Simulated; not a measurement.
All numbers below come from an electronic-structure code, DFT PBE, scalar-relativistic, plane waves, PAW. All cells share a 420 eV cutoff and Γ-centred k meshes spaced at most about 0.3 Å⁻¹ (about 0.25 or finer for metals, 2π included). No spin polarisation.

All energies are static (0 K, no zero-point motion).

Compare these two cells of Ga2P3, each relaxed at this level.

A.

```cif
data_structure
_symmetry_space_group_name_H-M 'P-3m1'
_symmetry_Int_Tables_number 164
_cell_length_a 3.8711
_cell_length_b 3.8711
_cell_length_c 8.0982
_cell_angle_alpha 90.000
_cell_angle_beta 90.000
_cell_angle_gamma 120.000
_cell_volume 105.09
loop_
_atom_site_label
_atom_site_type_symbol
_atom_site_symmetry_multiplicity
_atom_site_Wyckoff_symbol
_atom_site_fract_x
_atom_site_fract_y
_atom_site_fract_z
_atom_site_occupancy
Ga1 Ga 2 d 0.33333 0.66667 0.15475 1
P1 P 1 a 0.00000 0.00000 0.00000 1
P2 P 2 d 0.33333 0.66667 0.46244 1
```

B.

```cif
data_structure
_symmetry_space_group_name_H-M 'R-3m:H'
_symmetry_Int_Tables_number 166
_cell_length_a 3.6164
_cell_length_b 3.6164
_cell_length_c 23.0510
_cell_angle_alpha 90.000
_cell_angle_beta 90.000
_cell_angle_gamma 120.000
_cell_volume 261.09
loop_
_atom_site_label
_atom_site_type_symbol
_atom_site_symmetry_multiplicity
_atom_site_Wyckoff_symbol
_atom_site_fract_x
_atom_site_fract_y
_atom_site_fract_z
_atom_site_occupancy
Ga1 Ga 6 c 0.66667 0.33333 0.72721 1
P1 P 3 a 0.00000 0.00000 0.00000 1
P2 P 6 c 0.33333 0.66667 0.85882 1
```

**Question.** Which is lower in energy, and by how much?

**Answer.** B is lower, by 109 meV/atom. A has space group P-3m1 (No. 164), 21.0 Å³/atom and no gap on its mesh; B has the tetradymite type, space group R-3m (No. 166), 17.4 Å³/atom and no gap. Counting P atoms around Ga (those within 1.25 times the shortest such distance or 1.15 times the sum of covalent radii, 1.27 where that leaves under three; a plus sign parts nearer from farther groups), A has Ga 4 and B has Ga 3+3. A and B both hold P–P nets. The denser one is the lower, and pressure would at first widen the difference. Both come from invented guesses.

In P-3m1, R-3m an odd number of electrons in the primitive cell allows no gap without spin; a larger cell or a magnetic state could open one. Cells relaxed within their symmetry can be saddle points.
